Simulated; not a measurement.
System: Fe2O, 3 atoms in the cell.

Theory: PBE+U, plane waves, PAW datasets (earlier set, tuned by hand).

Cutoff 930 eV; k-mesh 3×3×3 Γ-centred; Fermi–Dirac smearing of 0.15 eV; starting moments Fe2 2.9, Fe3 -2.9 μB; U(eff) = 4 eV on Fe d (Dudarev, default projectors).

```xyz
3
Lattice="2.6278 -0.0266 -0.0219 -1.3369 2.3182 -0.0389 -0.0358 -0.0940 4.2917" Properties=species:S:1:pos:R:3:forces:R:3 pbc="T T T" pressure_GPa=109.65
O     0.3661    1.3618    3.7514   -2.1168   -0.5215    2.5701
Fe    0.2829    2.7817    4.8668    0.4781    0.9592    5.6029
Fe    1.4959    2.0824    7.0411    1.6387   -0.4376   -8.1732
```

Forces are in eV/Å.

* Largest force: 8.347 eV/Å on Fe3
* Smearing term TS: 4.4 meV/atom
* Net moment: 0.00 μB
* Valence electrons: 38
* Irreducible k-points: 14
* CPU time: about 40 core-seconds on a shared host

The stress includes the program's correction for the finite plane-wave basis.

The k-mesh is coarse, so these values belong to this mesh and can lie far from the converged ones. The cell is a model and need not be the structure known for this compound. With open shells the self-consistent state may not be the lowest one.
